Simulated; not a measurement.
WSe2 as a single layer and stacked, in a plane-wave code: the sheet was relaxed with r2SCAN, the bulk with r2SCAN+rVV10. The cells were built from prototypes, so some may not be known phases; spin polarisation is off.

- 1T monolayer: in-plane lattice: a = 3.328 Å, b = 3.328 Å, γ = 120.0°; thickness between the outer nuclei 3.35 Å. W has 6 Se at 2.55 Å; Se has 3 W at 2.55 Å.
- CdI2 type: it is trigonal, P-3m1 (No. 164); a = 3.315 Å, c = 6.519 Å in the conventional setting, 20.69 Å³ an atom. W is surrounded by 6 Se at 2.54 Å; Se is surrounded by 3 W at 2.54 Å.
- CdCl2 type: the symmetry is R-3m (No. 166, trigonal); a = 3.287 Å, c = 19.492 Å in the conventional setting, 20.26 Å³ an atom. W is surrounded by 6 Se at 2.55 Å; Se is surrounded by 3 W at 2.55 Å.

Bulk gaps (eV; d direct, i indirect): CdI2 type: PBE none (overlap 0.96), r2SCAN none (overlap 1.00); CdCl2 type: PBE none (overlap 0.58), r2SCAN none (overlap 0.64).

Q: What happens to the gap in the single layer?

A: PBE none (overlap 0.50), r2SCAN none (overlap 0.63) eV. With PBE that is +0.46 eV against CdI2 type. With r2SCAN that is +0.37 eV against CdI2 type.

Q: How does the in-plane lattice length compare?

A: 3.328 Å in the sheet, 3.315 Å in CdI2 type, 3.287 Å in CdCl2 type (the functionals differ).

No spin-orbit coupling is included; it can move band edges with weight on the heavy atoms by tenths of an eV.

Overlapping bands make a metal at that level, for which these meshes are coarse; small forces, stresses and energy differences are uncertain.

Cost: 12 timed runs behind this (inputs of 3 atoms) needed 3.1 to 66 s of wall time each (median 12 s), on 2 threads of AMD EPYC 7R13 (Zen 3) or AMD EPYC 9R45 (Zen 5), where recorded, plus one NVIDIA H100 GPU for 2 of the runs. Of these: PBE band structure (3 runs), 3.1 to 6.3 s each on 2 threads; r2SCAN+rVV10 relaxation (2 runs), 37 to 66 s each on 2 threads. Each time covers all that its run computed. Some hosts were shared with other jobs. The program was a development build.
